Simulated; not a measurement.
Charge transition levels of N started in the widest void in wurtzite GaN

Supercell of 97 atoms (a = 9.548 Å, b = 11.025 Å, c = 10.371 Å, α = 90.00°, β = 90.00°, γ = 90.00°), the single k point (¼, ¼, ¼) without its symmetry partners, the program with PAW and plane waves, without spin–orbit coupling. Each charge state was relaxed with PBEsol; other functionals are single points on PBEsol atoms; where several starts ran, each row takes the lowest. The valence top and gap of the host come from its small cell on a dense mesh, with the band extrema sought between the mesh points, lined up by the mean potential. Energies hold the monopole and alignment terms (assumed dielectric constant 9.5) and put the Fermi level at the host's valence top.

PBEsol (host gap 1.87 eV):

```
charge  energy less that of q = +1 (eV)  moment (μB)  nearest atoms to the placed atom or the middle of the vacant sites (Å)
    +1                            0.000          2.0                                       N 1.27, Ga 1.95, Ga 1.95, Ga 2.69
     0                            4.214          3.0                                       Ga 2.04, Ga 2.04, Ga 2.04, N 2.26
   −1*                            3.139  0 (no spin)                                       N 1.44, Ga 1.82, Ga 1.82, Ga 2.52
    −2                            7.885          1.0                                      Ga 1.97, Ga 2.07, Ga 2.07, Ga 2.14
    −3                           10.598  0 (no spin)                                      Ga 1.94, Ga 1.99, Ga 1.99, Ga 2.14
```

Task: Where do the PBEsol transition levels lie? A level (q/q′) is [E(q′) − E(q)]/(q − q′).

Result: Among the charges computed, from the valence top: (+1/−1) at 1.57 eV (with a starred state); (−1/−3) at 3.73 eV (with a starred state), above the gap. The states 0, −2 are never the lowest among those computed.

HSE06 (host gap 3.19 eV):

| charge | energy less that of q = +1 (eV) | moment (μB) | nearest atoms to the placed atom or the middle of the vacant sites (Å) |
| --- | --- | --- | --- |
| +1 | 0.000 | 2.0 | N 1.27, Ga 1.95, Ga 1.95, Ga 2.69 |
| −1 | 4.761 | 0 (no spin) | N 1.44, Ga 1.82, Ga 1.82, Ga 2.52 |
| −2 | 10.533 | 1.0 | Ga 1.97, Ga 2.07, Ga 2.07, Ga 2.14 |
| −3 | 14.107 | 0 (no spin) | Ga 1.94, Ga 1.99, Ga 1.99, Ga 2.14 |

Task: Where do the HSE06 transition levels lie? A level (q/q′) is [E(q′) − E(q)]/(q − q′).

Result: Among the charges computed, from the valence top: (+1/−1) at 2.38 eV, across charges that are missing here (it is a level only if those are never the lowest); (−1/−3) at 4.67 eV, above the gap. The state −2 is never the lowest among those computed.

* the charge sits partly or wholly in a band of the host, so this cell can't place a level with this state, and a match or miss with it says little.

A level within a few tenths of an eV of an edge may be shallow, or near the edge only because that functional's gap is too small. A cell of this size at one k point can't place a shallow carrier.

Semilocal functionals tend to spread a hole or an electron that a hybrid traps, and a hybrid on PBEsol atoms lacks the distortion that traps it.

Each state relaxed from few starts and may have missed a lower structure; the structure can change with the charge, also beyond the atoms listed.

By PBEsol the host's top filled band at this k point lies 0.13 eV below the valence top and its lowest empty band 1.00 eV above the conduction edge. A charge in those bands shifts the levels by as much, and the point-charge term doesn't apply to it.

A level outside the gap means that one of its two charge states isn't stable for a Fermi level in the gap, in this cell.

In the +1 state the added nitrogen has bonded to a lattice nitrogen, with N–N at 1.27 Å. Counted as a dinitrogen unit replacing a nitride ion, this pair is isoelectronic with O₂: two electrons with parallel spins in the π* orbitals explain both the moment of 2.0 μB and a bond weaker than the triple bond of N₂. Further electrons should fill π* and stretch the bond; the 1.44 Å at −1 fits this, but only tentatively.

The neutral state breaks the pattern. Its nearest N is at 2.26 Å and its moment is 3.0 μB, which suggests a nearly atomic, high-spin nitrogen rather than the low-spin split interstitial well known for GaN. The relaxation probably ended in a metastable minimum, so the apparent direct step from +1 to −1 is no evidence of negative-U behaviour. A bonded neutral pair could well split that step into two one-electron levels, of which the HSE06 value of 2.38 eV would be only the mean.

Wall-clock times, where recorded: PBEsol single point (3 runs, 4 to 96 atoms), 2 to 21 s each on 2 to 8 threads, plus one NVIDIA GB300 GPU for one of the runs; PBEsol relaxation (5 runs, 97 atoms), 7 to 57 s each on one NVIDIA GB200 or GB300 or H100 GPU, with 8 to 11 threads; HSE06 single point (7 runs, 4 to 97 atoms), 36 s to 13 min each on 2 to 11 threads, plus one NVIDIA GB200 or GB300 or H100 GPU for 5 of the runs. They ran on 2 to 11 threads of AMD EPYC 7R13 or Arm Neoverse V2 (where recorded), plus one NVIDIA GB200 or GB300 or H100 GPU for 11 of the runs. The times give a sense of scale, and aren't a controlled comparison. Some machines were shared, and the program was a development build.
